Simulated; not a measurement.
GdCo2B2 (ThCr2Si2-type structure)

Computed with an electronic-structure code (plane waves, PAW, 500 eV cutoff): r²SCAN, scalar-relativistic, collinear spin, Γ-centred 12×12×12 mesh, 0.05 eV Gaussian smearing. The datasets are the program's generated set soft_2.

```
Gd Co B
1.0
    -1.77074    1.77074    4.78597
     1.77074   -1.77074    4.78597
     1.77074    1.77074   -4.78597
Gd Co B
1 2 2
Direct
  0.00000 0.00000 0.00000
  0.75000 0.25000 0.50000
  0.25000 0.75000 0.50000
  0.34200 0.34200 0.00000
  0.65800 0.65800 0.00000
```

The Crystallography Open Database holds a cell of this formula and space group, from which this one stands far in volume, proportions or bonds. The database's entry of this formula in the relaxed cell's space group, I4/mmm, has axes of 3.573 × 3.573 × 9.540 Å and 12.18 Å³/atom (1973), the relaxed one 3.541 × 3.541 × 9.572 Å and 12.01.

Magnetic state: ferromagnetic, site spin moments Gd 7.06; Co -0.06 μB.

Cell and atoms are those of this level's equilibrium.

The cell has space group I4/mmm (read at 0.01 Å). In it the stress is -0.12, -0.12, -0.07, 0.00, 0.00, 0.00 GPa and the largest force component 0.004 eV/Å. Each change below starts from this cell, without further relaxation. Stress is in GPa, positive in compression, in the order xx, yy, zz, yz, xz, xy; energies are counted from the cell above and are free energies with the smearing's entropy, which match forces and stress in a metal.

Question: What stress follows from an engineering strain of 2 % in xx, atoms carried along?

Answer: -7.54, -2.33, -2.13, 0.00, 0.00, 0.00 GPa; the energy changes by 29.3 meV per cell.
| atom | Fx (eV/Å) | Fy | Fz |
| --- | --- | --- | --- |
| Gd1 | 0.000 | 0.000 | 0.000 |
| Co2 | 0.000 | 0.000 | -0.086 |
| Co3 | 0.000 | 0.000 | 0.086 |
| B4 | 0.000 | 0.000 | -0.136 |
| B5 | 0.000 | 0.000 | 0.136 |
The change of the stress over the strain gives a clamped-atom stiffness of about 371 GPa for this component, a secant value that lies under the elastic constant in tension and over it in compression, by several per cent for each per cent of strain.
In a harmonic crystal the energy would rise by V(½Cε² − σ₀ε), with σ₀ the stress of the unstrained cell, = 28.7 meV, which matches.

Without a U the 4f levels of Gd lie too near the Fermi level, so their share of the states there, and what hangs on it, is overstated. No spin–orbit coupling, a notable omission for heavy elements. The run wasn't fully tested for a lower electronic state. Site moments are of spin, integrated over atomic spheres.

Stretching the cell along one in-plane axis meets strong resistance, while the two transverse stresses are much smaller and nearly equal, so the lateral coupling differs little between the other in-plane direction and the layer normal.

The forces show how the Co–B network carries the load. The strain makes the in-plane axes inequivalent and lengthens the Co–B contacts that have a component along x. These contacts pull boron towards the cobalt layer, and they pull the two Co atoms in opposite directions along z because their stretched contacts lie on opposite sides of the layer. Letting the atoms follow these forces would buckle the cobalt plane and lower the stiffness below the clamped-atom value of 371 GPa.

The Gd moment of 7.06 μB fits a half-filled 4f shell with a slight polarisation of the valence states. The nearly quenched Co moment probably reflects 3d states broadened by hybridisation with boron. With only ferromagnetic alignment computed, the magnetic ground state remains open.

Time and hardware: of two timed runs behind this (inputs of 5 atoms), the shorter took 91 s of wall time and the longer 1.7 min, on 4 threads of Arm Neoverse V2. For example: r2SCAN single point, 1.7 min. Launch command: `dft run input.yaml --threads 4 --pin off --max-ram 8192MiB --backend cpu --events-out ev --progress --plain --runs-dir out`. The hosts were shared, so the times are rough. The program was a development build.
